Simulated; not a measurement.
**Structure relaxation of CdBr2**

Method: DFT PBE, scalar-relativistic, plane waves, PAW. Cutoff 420 eV, Γ-centred k mesh, Gaussian smearing, no spin polarisation in the final step.

CdBr2 was placed on the sites of a reported Cr2B cell (I4/mcm, No. 140), with Cd in place of B, Br in place of Cr, at a guessed volume.

```
Cd Br
1.0
    -3.82575    3.82575    3.18456
     3.82575   -3.82575    3.18456
     3.82575    3.82575   -3.18456
Cd Br
2 4
Direct
  0.25000 0.25000 0.00000
  0.75000 0.75000 0.00000
  0.66700 0.16700 0.83400
  0.16700 0.33300 0.50000
  0.33300 0.83300 0.16600
  0.83300 0.66700 0.50000
```

Cell and atoms relax at zero pressure; the relaxation can't lower the symmetry of the start. After a coarse first stage the cell is made exact in the group found at 0.06 Å.

Formation energies are uncorrected and refer to the elements' standard structures at the same level.

Question: What does it relax into?

Answer: It keeps I4/mcm (No. 140), but not the shape of the type it started on. Conventional cell: a = 6.808 Å, c = 6.951 Å. Cd has 8 Br at 3.03 Å and 2 Cd at 3.48 Å; around Br lie 4 Cd at 3.03 Å and 7 Br at 3.51–3.69 Å.

```cif
data_structure
_symmetry_space_group_name_H-M 'I4/mcm'
_symmetry_Int_Tables_number 140
_cell_length_a 6.8076
_cell_length_b 6.8076
_cell_length_c 6.9511
_cell_angle_alpha 90.000
_cell_angle_beta 90.000
_cell_angle_gamma 90.000
_cell_volume 322.14
loop_
_atom_site_label
_atom_site_type_symbol
_atom_site_symmetry_multiplicity
_atom_site_Wyckoff_symbol
_atom_site_fract_x
_atom_site_fract_y
_atom_site_fract_z
_atom_site_occupancy
Cd1 Cd 4 a 0.00000 0.00000 0.25000 1
Br1 Br 8 h 0.18602 0.68602 0.00000 1
```

Question: What are its volume, energy, density and gap?

Answer: The volume per atom is 26.84 Å³ and the density is 5.61 g/cm³. The energy over the elements is -0.50 eV/atom and the gap on the 8×8×8 mesh is 0 eV (a metal).

The final run used a 8×8×8 mesh on its 6-atom cell and 0.10 eV smearing. For metals, differences of a few meV/atom aren't resolved. Symmetry constrained the relaxation, so the result can be a saddle point. The steps took roughly 110 core-seconds in all.

Closed-shell ions balance this formula, so the missing gap can be the error of a semilocal functional.

Cost: 3 runs of about 1.8 core-minutes in all, on Arm Neoverse V2 (shared hosts).